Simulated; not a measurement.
# How far is this CdHg3Se4 from the hull?

Computed with DFT PBE, scalar-relativistic, plane waves, PAW. All cells share a 420 eV cutoff and Γ-centred k meshes spaced at most about 0.3 Å⁻¹ (about 0.25 or finer for metals, 2π included). No spin polarisation.

The zero of energy is the elements' standard structures at the same level; no fitted shifts are applied. The references include crystalline Hg.

All energies are static (0 K, no zero-point motion). For metals, differences of a few meV/atom aren't resolved. Spin–orbit coupling, which can matter for Hg, is left out. The reference form of Se is held partly by dispersion forces, which this level lacks.

The competitors are the elements and 9 reference phases of this chemical system (from databases or known types, among them Cd2Hg, Cd3Hg, CdHg, CdHg2, CdHg3, CdHgSe2, CdSe, CdSe2), relaxed at the same level; other known phases may be missing.

The candidate was reached from: Cd and Hg ordered on zinc blende sites.

Space group P-43m (No. 215). a = 6.244 Å, b = 6.244 Å, c = 6.244 Å, α = 90.00°, β = 90.00°, γ = 90.00°
```tsv
atom	site	symmetry	x	y	z
Cd	1a	-43m	0.0000	0.0000	0.0000
Hg	3c	-42.m	0.5000	0.0000	0.5000
Se	4e	.3m	0.7515	0.2485	0.2485
```

**Question.** Is it stable, and against what?

**Answer.** Too close to call. Its formation energy is -0.319 eV/atom. The lowest competing mixture at this composition is this:

| phase | space group | source | share of atoms | ΔE_f (eV/atom) |
| --- | --- | --- | --- | --- |
| CdSe | F-43m (No. 216) | Materials Project | 0.2500 | -0.633 |
| HgSe | F-43m (No. 216) | COD | 0.7500 | -0.219 |

The mixture lies at -0.323 eV/atom, and the candidate lies level with it within the noise. The candidate matches no cell in the subsets of the Crystallography Open Database and the Materials Project at hand.
